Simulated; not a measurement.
# HfSnO4 (monoclinic HfO2 sites, P2_12_12) by several functionals

All numbers come from an electronic-structure code. These are computed values for a non-magnetic cell that may be hypothetical; none is a measurement.

Structure: a 12-atom cell of HfSnO4 built on monoclinic HfO2 (relaxed group P2_12_12), at its r2SCAN minimum. The symmetry is P2_12_12 (No. 18, orthorhombic); conventional cell a = 4.857 Å, b = 5.201 Å, c = 5.725 Å, 12.05 Å³ an atom. Around Hf lie 6 O at 2.04–2.18 Å; around Sn lie 6 O at 2.03–2.12 Å; around O lie 2 Hf at 2.04–2.07 Å and 1 Sn at 2.12 Å; around O lie 2 Sn at 2.03–2.08 Å and 1 Hf at 2.18 Å.

```
Hf Sn O
1.0
     5.18377    0.00000    0.41949
     0.00000    4.85734    0.00000
    -0.46177    0.00000    5.70599
Hf Sn O
2 2 8
Cartesian
  1.0965 2.4287 2.5692
  3.6255 4.8573 3.5563
  3.8535 2.4287 0.7392
  0.8685 0.0000 5.3863
  1.8909 3.7806 3.8665
  2.8311 1.3519 2.2590
  2.5909 1.1265 5.1127
  2.1310 3.5552 1.0128
  0.3257 1.3022 0.8667
  4.3963 3.7308 5.2588
  4.6182 3.5054 2.4036
  0.1038 1.0768 3.7219
```

Relaxed lattice by functional, symmetry kept:
```csv
functional,k mesh,a (Å),b (Å),c (Å),volume (Å³/atom)
PBE,6×6×6,4.903,5.251,5.796,12.44
r2SCAN,4×6×4,4.857,5.201,5.725,12.05
```

Band edges at fixed r2SCAN geometry:

| level | k mesh | gap (eV) | kind | edges | least direct gap (eV) |
| --- | --- | --- | --- | --- | --- |
| PBE | 6×6×4 | 3.15 | indirect | Γ–X (0.70) → Γ | 3.16 |
| PBE+SOC | 6×6×4 | 3.15 | indirect | Γ–X (0.71) → Γ | 3.17 |
| r2SCAN | 6×6×4 | 3.79 | indirect | Γ–X (0.71) → Γ | 3.81 |
| HSE06 | 4×4×4 | 4.86 | indirect | Γ–X (0.71) → Γ | 4.87 |
| PBE0 | 4×4×4 | 5.60 | indirect | Γ–X (0.71) → Γ | 5.61 |

PBE: smearing of 0.02 eV; the others have fixed occupations.
Wave cutoffs: 420 eV, 500 eV (r2SCAN).
Points off the special ones are mesh points or PBE's searched band edges, reused at the other levels.

HSE06 gives an indirect gap of 4.86 eV, from Γ–X (0.71 of the way from Γ) to Γ; the least direct gap is 4.87 eV at Γ. Least and direct gap differ so little that the kind isn't settled. Spin-orbit coupling changes the PBE gap by 0.00 eV, to 3.15 eV.

r2SCAN covers 38 % of the step from PBE to HSE06. For gaps to 0.1 eV, spin-orbit coupling (up to 0.01 eV here) can be left out. Direct and least gap lie within 0.04 eV at some levels, so the kind of gap isn't settled.

r2SCAN (ground state on 4×4×4): The clamped-ion dielectric constant comes out as a tensor with principal values 4.18, 4.27, 4.42. Born charges, averaged over directions: Hf +5.32, Sn +4.38, O -2.55 to -2.29 e. The program notes that the ground state's band table doesn't vouch for all the bands that the response reads.

Only the levels marked +SOC include spin-orbit coupling.

The meshes of the hybrids are coarse, so their gaps aren't converged to the digits shown.

Run times: 8 timed runs behind this (inputs of 12 atoms) took 26 s to 3.8 min of wall time each (median 86 s), on one NVIDIA H100 GPU, with 2 threads of AMD EPYC 7R13 (Zen 3). Of these: PBE band structure, 26 s; r2SCAN single point, 34 s; r2SCAN relaxation, 59 s; PBE0 single point, 2 min; HSE06 single point, 2.1 min; PBE relaxation, 3.8 min. Each time covers all that its run computed. The hosts were shared, so the times are rough. The program was a development build.
